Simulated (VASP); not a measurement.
Wanted: the native input for a VASP 6.6.1 run.

```yaml
Task: single point
Functional: PBEsol
Potentials_or_basis: VASP PAW PBE potentials, release 64 (Ta_pv, N)
Cutoff: 520 eV
k_mesh: 7 × 7 × 7
Occupations: gaussian, width 0.05 eV
Spin: collinear spin, zero start
Starting_moments: "[0.0, 0.0] μB"
Further_INCAR_settings: ALGO = Normal; EDIFF = 1e-06; NBANDS = 19
```

The structure of TaN lies in POSCAR:

```
TaN
1.0
    0.0000000000      2.4911437700      2.4911437700
    2.4911437700      0.0000000000      2.4911437700
    2.4911437700      2.4911437700      0.0000000000
Ta N
1 1
Direct
    0.0000000000      0.0000000000      0.0000000000
    0.2500000000      0.2500000000      0.2500000000
```

The cell comes from a database or a generator and needn't be the stable form of this composition.

One way to write it, as run:

INCAR

```
ALGO     = Normal         # electronic algorithm
EDIFF    = 1E-6           # SCF threshold, eV
ENCUT    = 520            # plane-wave cutoff, eV
GGA      = PS             # functional
ISIF     = 2              # what is computed and relaxed
ISMEAR   = 0              # smearing method
ISPIN    = 2              # spin polarisation
LASPH    = True           # aspherical terms in the spheres
LCHARG   = False          # write CHGCAR
LMAXMIX  = 4              # l up to which the mixer works
LORBIT   = 11             # projections on sites
LREAL    = False          # projectors in reciprocal space
LWAVE    = False          # write WAVECAR
MAGMOM   = 0 0            # initial moments
NBANDS   = 19             # bands
NELM     = 60             # most SCF steps
PREC     = Accurate       # precision mode
SIGMA    = 0.05           # smearing width, eV
```

KPOINTS

```
k-points
0
Gamma
  7 7 7
```

Potentials or basis: VASP PAW PBE potentials, release 64 (Ta_pv, N).

The run is started by

```bash
$ cat potpaw_PBE.64/Ta_pv/POTCAR potpaw_PBE.64/N/POTCAR > POTCAR
$ mpirun -np 1 vasp_std > vasp.out
```

It gave:

* Pressure: -30.5 GPa
* Band gap on the k mesh: none (metal or under the smearing width)
* Net moment: 0.00 μB per cell
* Valence electrons inside the program's atomic spheres: Ta 8.66; N 3.66

Caveat: the pressure on the cell as given is tens of GPa; the PAW data sets were made with another functional, which shifts forces and pressure a little.

Wall time 12 s on 1 thread of Intel(R) Xeon(R) 6975P-C (Granite Rapids), with other jobs on the host, peak memory 0.18 GiB.
